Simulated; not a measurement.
Cu Kα1 powder pattern (kinematic, no thermal factors).
2θ (°) (relative intensity): 15.83 (5), 29.16 (17), 31.98 (7), 37.12 (100), 40.05 (42), 43.31 (2), 48.81 (11), 52.13 (8), 57.92 (14), 64.91 (18), 65.29 (6), 66.15 (4), 67.71 (4), 70.82 (31), 79.07 (10), 83.42 (8), 86.44 (5)

The pattern is computed from a structure relaxed with DFT PBE, scalar-relativistic, plane waves, PAW. No spin polarisation. Its elements are Cu, Hf.

Q: Give the structure.

A: Hf₂Cu.
Space group I4/mmm (No. 139). a = 3.182 Å, b = 3.182 Å, c = 11.186 Å, α = 90.00°, β = 90.00°, γ = 90.00°
```tsv
atom	site	symmetry	x	y	z
Hf	4e	4mm	0.0000	0.0000	0.1564
Cu	2b	4/mmm	0.5000	0.5000	0.0000
```

A pattern alone doesn't exclude other cells with like lines; this is the one computed.

The structure comes from a generated guess; another structure or a mixture of phases may lie lower.

Wall-clock times with 3 atoms in the input, where recorded: PBE single point, 2.6 min; PBE cell relaxation, 5.7 min. They ran on one thread of AMD EPYC 7R43 (Zen 3). Each time covers all that its run computed. The hosts were shared with other jobs. The program was a development build.
